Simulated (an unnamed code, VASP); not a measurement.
## One calculation of TePt, two programs

```xyz
2
Lattice="0.0000 3.2450 3.2450 3.2450 0.0000 3.2450 3.2450 3.2450 0.0000" Properties=species:S:1:pos:R:3 pbc="T T T"
Pt    0.0035    0.0118    0.0065
Te    1.6467    1.6487    1.5764
```

Change from the starting cell: atoms moved at random, drawn with an rms of 0.05 Å.

Alike in both runs: task single point; functional PBE; k mesh 7 × 7 × 7; occupations fermi-dirac, width 0.05 eV; no spin polarisation.

```csv
,VASP,unnamed code
version,VASP 6.6.1,unnamed code
potentials or method,"VASP PAW PBE potentials, release 64 (Pt, Te)",unnamed-code PAW
plane-wave cutoff (eV),520,420
valence electrons in the cell,16,34
```

The unnamed code gave:

| Property | Result |
| --- | --- |
| gap on the k mesh at the Fermi level (eV) | none |
| pressure (GPa) | -10.4 |
| rms of the force components (eV/Å) | 0.081 |

Question: Estimate VASP's values.

Answer: gap on the k mesh at the Fermi level (eV): none; pressure (GPa): -10.5; rms of the force components (eV/Å): 0.081.

Atom by atom the forces differ by 0.000 eV/Å (rms over components). A gap of «none» marks a metal or a gap that the smearing closes. With one functional, cell and mesh, what is left measures potentials, basis and numerics. The two sets of potentials don't hold the same shells in valence.

The runs have no spin-orbit coupling, so splittings on Pt, Te are missing.

Time and hardware:

|  | VASP | unnamed code |
| --- | --- | --- |
| wall time | not given | 15 s |
| run on | 1 core | 1 thread |
| processor | Intel Xeon 6975P-C (Granite Rapids) | Intel Xeon at 2.3 GHz |
| launch command | `mpirun -np 1 vasp_std > vasp.out` | `dft run input.yaml --threads 1 --pin off --max-ram 3584MiB --backend cpu --events-out ev --progress --plain --runs-dir out` |

Each time is that of a single run on a host shared with other jobs, which can slow it. A time includes anything else that the run computed. The unnamed code was a development build.
